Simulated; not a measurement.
**Structure relaxation of SeO₃**

The calculation used an electronic-structure code, DFT PBE, scalar-relativistic, plane waves, PAW. Cutoff 420 eV, Γ-centred k mesh, Gaussian smearing, collinear spin, first started from parallel moments.

The start puts SeO₃ on the Cu3Au (L1_2) structure type (Pm-3m, No. 221), with Se in place of Au, O in place of Cu, at a guessed volume.

```
Se O
1.0
     4.25538    0.00000    0.00000
     0.00000    4.25538    0.00000
     0.00000    0.00000    4.25538
Se O
1 3
Direct
  0.00000 0.00000 0.00000
  0.00000 0.50000 0.50000
  0.50000 0.00000 0.50000
  0.50000 0.50000 0.00000
```

Cell and atoms relax at zero pressure; the relaxation can't lower the symmetry of the start. After a coarse first stage the cell is made exact in the group found at 0.06 Å.

Formation energies are uncorrected and refer to the elements' standard structures at the same level (O₂ as a molecule).

Q: What does it relax into?

A: It keeps Pm-3m (No. 221). The result has the Cu3Au (L1_2) structure. Conventional cell: a = 3.398 Å. Around Se lie 12 O at 2.40 Å; O is coordinated by 4 Se at 2.40 Å and 8 O at 2.40 Å.

```cif
data_structure
_symmetry_space_group_name_H-M 'Pm-3m'
_symmetry_Int_Tables_number 221
_cell_length_a 3.3980
_cell_length_b 3.3980
_cell_length_c 3.3980
_cell_angle_alpha 90.000
_cell_angle_beta 90.000
_cell_angle_gamma 90.000
_cell_volume 39.24
loop_
_atom_site_label
_atom_site_type_symbol
_atom_site_symmetry_multiplicity
_atom_site_Wyckoff_symbol
_atom_site_fract_x
_atom_site_fract_y
_atom_site_fract_z
_atom_site_occupancy
Se1 Se 1 a 0.00000 0.00000 0.00000 1
O1 O 3 c 0.00000 0.50000 0.50000 1
```

Q: What are its volume, energy, gap and moment?

A: The volume per atom is 9.81 Å³ and the density is 5.37 g/cm³. The energy over the elements is 1.21 eV/atom and the gap on the 14×14×14 mesh is 0 eV (a metal). The net moment per atom is 0.56 μB and the largest site moment is 0.77 μB.

The final run used a 14×14×14 mesh on its 4-atom cell and 0.10 eV smearing. The k mesh leaves about 4 meV/atom of noise in metals. Symmetry constrained the relaxation, so the result can be a saddle point.

Cost: 4 runs of about 0.72 core-minutes in all, on Intel Xeon 6975P-C (Granite Rapids) (shared hosts).